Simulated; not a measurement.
# Calculated ⁹⁷Mo nuclear quadrupole resonance for Mo3S4

Cell: an entry of the Crystallography Open Database (COD) whose atoms were relaxed with PBE, the cell held.

Space group R-3:H (No. 148); a = 9.2000, c = 10.8800 Å, γ = 120.00°.

| site | Wyckoff | site symmetry | x | y | z |
| --- | --- | --- | --- | --- | --- |
| Mo | 18f | 1 | 0.8225 | 0.8385 | 0.3894 |
| S7 | 6c | 3. | 0.0000 | 0.0000 | 0.2194 |
| S9 | 18f | 1 | 0.9690 | 0.6825 | 0.4182 |

One atom of each set is listed; the run and its k-mesh use a cell of 14 atoms with edges of 6.43, 6.43, 6.43 Å.

Computed with an electronic-structure code: DFT, r2SCAN, plane waves and PAW, scalar-relativistic, 500 eV cutoff, Γ-centred 6×6×6 k-points, Fermi–Dirac smearing 0.05 eV.

⁹⁷Mo: I = 5/2, Q = 255.0 mb (year-2017 value). Static lattice, zero field.

Problem. The simulated lines lie at 2.94, 3.94 MHz. What are |C_Q|, η and |V_zz| at Mo?

Solution. For I = 5/2 and η = 0 the lines are 3|C_Q|/20 and twice that; η pulls their ratio below 2. Here |C_Q| = 14.1 MHz, η = 0.66 and |V_zz| = 2.29 × 10²¹ V/m². The calculation gives V_zz positive; the lines don't show the sign. The site has 5 S at 2.42–2.45 Å; also 2 Mo at 2.71 Å.

The largest force is 0.3 eV/Å, so the atoms aren't at the calculated equilibrium and relaxing them would move these values. With no gap above 0.1 eV, as in a metal, the gradients can converge slowly in k. Without spin–orbit coupling (the program notes it for Mo) the gradients can shift by some per cent, and by up to a factor of two, as the program warns.

The run took 55 s of wall time (3.2 min of CPU time) and 1.8 GiB at its peak, on 4 threads of Intel Xeon Platinum 8259CL CPU @ 2.50GHz (Skylake/Cascade Lake) (x86_64; 16 cores open to the job, memory cap 8.0 GiB, no GPU), a shared host with a load of 0.7 a core.
